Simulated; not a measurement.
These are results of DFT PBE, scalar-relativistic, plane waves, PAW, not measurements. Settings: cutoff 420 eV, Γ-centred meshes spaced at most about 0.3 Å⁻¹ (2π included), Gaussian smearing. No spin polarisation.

These are static total energies at zero pressure.

Two relaxed structures of Hf₃ZrS₈:

A.

```
CELL_PARAMETERS angstrom
3.66017 0.00000 0.00000
-1.83008 3.16980 0.00000
0.00000 0.00000 27.33459
ATOMIC_POSITIONS crystal
Zr 0.00000 0.00000 0.50000
Hf 0.00000 0.00000 0.74943
Hf 0.00000 0.00000 0.00000
Hf 0.00000 0.00000 0.25057
S 0.33333 0.66667 0.80221
S 0.33333 0.66667 0.05278
S 0.33333 0.66667 0.30335
S 0.33333 0.66667 0.55340
S 0.66667 0.33333 0.94722
S 0.66667 0.33333 0.19779
S 0.66667 0.33333 0.44660
S 0.66667 0.33333 0.69665
```

B.

```
CELL_PARAMETERS angstrom
7.31889 0.00000 0.00000
-3.65944 6.33834 0.00000
0.00000 0.00000 6.81875
ATOMIC_POSITIONS crystal
Zr 0.00000 0.00000 0.00000
Hf 0.00000 0.50000 0.00000
Hf 0.50000 0.00000 0.00000
Hf 0.50000 0.50000 0.00000
S 0.33555 0.16778 0.78771
S 0.33333 0.66667 0.78814
S 0.83222 0.16778 0.78771
S 0.83222 0.66444 0.78771
S 0.16778 0.33555 0.21229
S 0.16778 0.83222 0.21229
S 0.66667 0.33333 0.21186
S 0.66444 0.83222 0.21229
```

Question: Which placement of the atoms is lower in energy, and by how much?

Answer: They are level within the accuracy (under 1 meV/atom apart). The two share one framework of sites and differ in which element sits where. A has Zr and Hf ordered on cadmium iodide sites, space group P-3m1 (No. 164), 26.4 Å³/atom and a gap of 1.11 eV on its mesh; B has Zr and Hf ordered on cadmium iodide sites, space group P-3m1 (No. 164), 26.4 Å³/atom and a gap of 1.18 eV. Counting S atoms around Hf and Zr (those within 1.25 times the shortest such distance or 1.15 times the sum of covalent radii, 1.27 where that leaves under three), A and B both have Hf 6, Zr 6. In A, Zr is surrounded by 6 S at 2.57 Å; around Hf on a site of symmetry 3m lie 6 S at 2.56 Å; S on its first site is surrounded by 3 Hf at 2.56 Å; 4 more sites not described. In B, Zr has 6 S at 2.57 Å and 6 Hf at 3.66 Å; around Hf lie 6 S at 2.56 Å, 2 Zr at 3.66 Å and 4 Hf at 3.66 Å; S on a site of symmetry m has 2 Hf at 2.56 Å and 1 Zr at 2.57 Å; 1 more site not described. Both come from invented guesses. Shaken at random and relaxed again, A came back.

Weakly bound directions are ill-defined at this level, which has no dispersion term (P-3m1 at 26.4 Å³/atom), and this can change margins and order among such cells. These runs have no spin–orbit coupling, which can matter for Hf. Kohn–Sham gaps at this level usually fall short of measured ones.
